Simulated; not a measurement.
# GePt, before and after

A trial structure of GePt was built thus: species swapped into a database cell of SmSe (Fm-3m, No. 225), with Ge on the Sm sites and Pt on the Se sites. Lengths were set from tabulated atomic sizes, so they are only a guess.

POSCAR.start

```
Ge Pt
1.0
     0.00000    2.66266    2.66266
     2.66266    0.00000    2.66266
     2.66266    2.66266    0.00000
Ge Pt
1 1
Direct
  0.00000 0.00000 0.00000
  0.50000 0.50000 0.50000
```

Computed with DFT PBE, scalar-relativistic, plane waves, PAW. Cutoff 420 eV, Gaussian smearing, Γ-centred meshes. Cell and atoms relax first on a coarse mesh, the cell is then made exact in the group found at 0.06 to 0.08 Å, and last on a converged mesh; the steps can't lower the symmetry of their start. No spin polarisation.

POSCAR.end

```
Ge Pt
1.0
     0.00000    2.60612    2.60612
     2.60612    0.00000    2.60612
     2.60612    2.60612    0.00000
Ge Pt
1 1
Direct
  0.00000 0.00000 0.00000
  0.50000 0.50000 0.50000
```

The symmetry stays Fm-3m (No. 225). The end has the rock salt type. The volume per atom shrinks by 6.2 %, from 18.9 to 17.7 Å³. The shortest distance goes from 2.66 Å (Ge–Pt) to 2.61 Å (Ge–Pt).

```
Volume per atom                             : 17.70 Å³
Density                                     : 12.56 g/cm³
Energy over the elements                    : −0.20 eV/atom
Gap on the 14×14×14 mesh of the 2-atom cell : 0 eV (a metal)
```

The zero of energy is the elements' standard structures at the same level; no fitted shifts are applied.

The last run used Gaussian smearing of 0.10 eV. These runs have no spin–orbit coupling, which can matter for Pt. A structure relaxed within its symmetry needn't be a true minimum. Another cell of the same search, in Pnma, lies 265 meV/atom lower, so this cell isn't the stable form at this level.

Run times: 3 of the runs behind this (PBE cell relaxation; inputs of 2 to 8 atoms) needed 1.7 to 74 s of wall time each, on one thread of AMD EPYC 9R45 (Zen 5). Launch command: `dft run input.yaml --threads 1 --pin off --max-ram 2560MiB --backend cpu --events-out ev --progress --plain --runs-dir out`. The hosts were shared, so the times are rough. The program was a development build.
